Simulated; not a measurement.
Method: DFT PBE, scalar-relativistic, plane waves, PAW. All cells share a 420 eV cutoff and Γ-centred k meshes spaced at most about 0.3 Å⁻¹ (2π included). No spin polarisation.

All energies are static (0 K, no zero-point motion).

Compare these two cells of InH₂F₃, each relaxed at this level.

1.

Space group Amm2 (No. 38). a = 3.384 Å, b = 5.088 Å, c = 11.961 Å, α = 90.00°, β = 90.00°, γ = 90.00°
| atom | site | symmetry | x | y | z |
| --- | --- | --- | --- | --- | --- |
| In | 2b | mm2 | 0.5000 | 0.5000 | 0.1641 |
| H | 2a | mm2 | 0.0000 | 0.0000 | 0.0415 |
| H | 2b | mm2 | 0.5000 | 0.0000 | 0.3944 |
| F | 2b | mm2 | 0.5000 | 0.0000 | 0.3159 |
| F | 4d | m.. | 0.0000 | 0.2262 | 0.0421 |

2.

Space group R-3m:H (No. 166). a = 5.924 Å, b = 5.924 Å, c = 7.364 Å, α = 90.00°, β = 90.00°, γ = 120.00°
```csv
atom,site,symmetry,x,y,z
In,3b,-3m,0.3333,0.6667,0.1667
H,6c,3m,0.3333,0.6667,0.7174
F,9e,.2/m,0.5000,0.5000,0.0000
```

Question: Which would you expect to be lower, and how large is the difference?

Answer: Cell 2 is lower, by 75 meV/atom. Cell 1 has space group Amm2 (No. 38), 17.2 Å³/atom and a gap of 2.32 eV on its mesh; cell 2 has space group R-3m (No. 166), 12.4 Å³/atom and a gap of 3.83 eV. Counting F or H atoms around In (for each partner element, those within 1.25 times its shortest distance or 1.15 times the sum of covalent radii, where it is the nearest in units of that sum or under 1.3; a plus sign parts groups by distance over the sum of covalent radii), cell 1 has In 4+2 and cell 2 has In 6. Cell 2 holds H–H pairs as short as in free H₂ molecules (shortest 0.75 Å); in cell 1 the shortest H–H distance is 3.38 Å. In cell 1, around In lie 4 F at 2.63 Å and 2 F at 3.13 Å; around H on its first site lie 2 F at 1.15 Å; F on a site of symmetry mm2 is surrounded by 1 H at 0.94 Å; 2 more sites not described. In cell 2, In has 6 F at 2.10 Å; H has 1 H at 0.75 Å; around F lie 2 In at 2.10 Å. Both come from invented guesses.

Weakly bound directions are ill-defined at this level, which has no dispersion term (Amm2), and this can change margins and order among such cells. Kohn–Sham gaps at this level usually fall short of measured ones. With hydrogen, zero-point motion can shift such differences by 10 meV/atom or more. Cells relaxed within their symmetry can be saddle points.
